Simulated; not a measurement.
The calculation used DFT PBE, scalar-relativistic, plane waves, PAW. Settings: cutoff 420 eV, Γ-centred meshes spaced at most about 0.3 Å⁻¹, and about 0.25 Å⁻¹ or finer for metals (2π included), Gaussian smearing. No spin polarisation.

All energies are static (0 K, no zero-point motion).

Two relaxed structures of Na2Bi:

A.

```yaml
crystal:
  lattice:
    - [5.30282, 0.00000, 0.00000]
    - [-2.65141, 4.59238, 0.00000]
    - [0.00000, 0.00000, 3.48730]
  atoms:
    - { symbol: Na, position: [0.33333, 0.66667, 0.50000] }
    - { symbol: Na, position: [0.66667, 0.33333, 0.50000] }
    - { symbol: Bi, position: [0.00000, 0.00000, 0.00000] }
```

B.

```yaml
crystal:
  lattice:
    - [-1.81019, 2.45157, 4.90822]
    - [1.81019, -2.45157, 4.90822]
    - [1.81019, 2.45157, -4.90822]
  atoms:
    - { symbol: Na, position: [0.66028, 0.66028, 0.00000] }
    - { symbol: Na, position: [0.33972, 0.33972, 0.00000] }
    - { symbol: Bi, position: [0.00000, 0.00000, 0.00000] }
```

Question: Which form is favoured at zero pressure, and by what margin per atom?

Answer: B is lower, by 37 meV/atom. A has space group P6/mmm (No. 191), 28.3 Å³/atom and no gap on its mesh; B has space group Immm (No. 71), 29.0 Å³/atom and no gap. Counting all near atoms (those within 1.25 times the shortest distance at each site; a plus sign parts nearer from farther groups), A has Na 3+8, Bi 14 and B has Na 12, Bi 12. In A, Na has 3 Na at 3.06 Å, 2 Na at 3.49 Å and 6 Bi at 3.52 Å; Bi has 2 Bi at 3.49 Å and 12 Na at 3.52 Å. In B, Na is surrounded by 1 Na at 3.15 Å, 5 Bi at 3.33–3.43 Å and 6 Na at 3.52–3.62 Å; Bi is surrounded by 10 Na at 3.33–3.43 Å and 2 Bi at 3.62 Å. Origin: A, invented; B, invented, then shaken at random and relaxed again. Checks on B: no imaginary mode at Γ (other wave vectors untested).

These runs have no spin–orbit coupling, which can matter for Bi. Cells relaxed within their symmetry can be saddle points.
